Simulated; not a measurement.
## 6 guesses for Mg₃Si₂N and where they end

Method: DFT PBE, scalar-relativistic, plane waves, PAW. Settings: cutoff 420 eV, Γ-centred meshes spaced at most about 0.3 Å⁻¹, and about 0.25 Å⁻¹ or finer for metals (2π included), Gaussian smearing. No spin polarisation in the final relaxations.

Each guess was relaxed in cell and atoms at zero pressure, within the symmetry of its start. All energies are static (0 K, no zero-point motion). Coordination counts Mg or Si atoms around N (for each partner element, those within 1.25 times its shortest distance or 1.15 times the sum of covalent radii, where it is the nearest in units of that sum or under 1.3; the shortest distance is added where it is long for a bond).

```csv
guess,made from,start group,V start (Å³/atom),end group,V end (Å³/atom),coordination at the end,gap on mesh (eV),E over the lowest end (meV/atom)
1,Li3CeBi2 type,P-3m1,17.6,?,?,?,?,?
2,MgSc3Ru2 type,P4/mmm,17.5,P4/mmm,14.7,N 8,0,0
3,random cell,P-6m2,16.6,P-6m2,19.5,N 5,0,54
4,random cell,P6/mmm,16.2,P6/mmm,16.4,N 8 from 2.6 Å,0,419
5,random cell,P6/mmm,18.2,P6/mmm,30.3,N 2,0,520
6,Hf2CuSb3 type,P-4m2,14.2,P-4m2,16.3,N 4,0,189
```

Guess 1 as it starts:

Space group P-3m1 (No. 164). a = 4.242 Å, b = 4.242 Å, c = 6.763 Å, α = 90.00°, β = 90.00°, γ = 120.00°
| atom | site | symmetry | x | y | z |
| --- | --- | --- | --- | --- | --- |
| Mg | 2d | 3m. | 0.6667 | 0.3333 | 0.6446 |
| Mg | 1b | -3m. | 0.0000 | 0.0000 | 0.5000 |
| Si | 2d | 3m. | 0.6667 | 0.3333 | 0.2546 |
| N | 1a | -3m. | 0.0000 | 0.0000 | 0.0000 |

Task: Predict the end of this guess and its energy over the lowest end.

Result: It ends in space group P-3m1 (No. 164), with a = 4.452 Å, c = 5.482 Å, 15.7 Å³/atom and no gap. It lies 275 meV/atom over the lowest end, above guess 6 and below guess 4. Counting Mg or Si atoms around N, this end has N 8 from 2.6 Å and the lowest (guess 2) has N 8.

```cif
data_structure
_symmetry_space_group_name_H-M 'P 1'
_symmetry_Int_Tables_number 1
_cell_length_a 4.4516
_cell_length_b 4.4516
_cell_length_c 5.4817
_cell_angle_alpha 90.000
_cell_angle_beta 90.000
_cell_angle_gamma 120.000
_cell_volume 94.08
loop_
_atom_site_label
_atom_site_type_symbol
_atom_site_fract_x
_atom_site_fract_y
_atom_site_fract_z
_atom_site_occupancy
Mg1 Mg 0.66667 0.33333 0.88908 1
Mg2 Mg 0.33333 0.66667 0.11092 1
Mg3 Mg 0.00000 0.00000 0.50000 1
Si1 Si 0.66667 0.33333 0.39413 1
Si2 Si 0.33333 0.66667 0.60587 1
N1 N 0.00000 0.00000 0.00000 1
```

Formation energies are uncorrected and refer to the elements' standard structures at the same level (N₂ as a molecule).

Task: Is the lowest end bound against the elements?

Result: No: its formation energy is +0.08 eV/atom. A positive value: parting into the elements would lower its energy.

Weakly bound directions are ill-defined at this level, which has no dispersion term (P6/mmm at 30.3 Å³/atom), and this can change margins and order among such cells. A magnetic state wasn't ruled out in cells without spin, among them P4/mmm, P-3m1. Cells relaxed within their symmetry can be saddle points. A lower structure may well exist outside this small set. Some types were kept out of the candidates beforehand, so the set may lack a known form.

Cost: 6 of the runs behind this (PBE cell relaxation; inputs of 6 atoms) took 1.9 to 3.5 min of wall time each (median 2.3 min), on one thread of Intel Xeon at 2.5 GHz (Skylake/Cascade Lake). Launch command: `dft run input.yaml --threads 1 --pin off --max-ram 2560MiB --backend cpu --events-out ev --progress --plain --runs-dir out`. The hosts were shared, so the times are rough. The program was a development build.
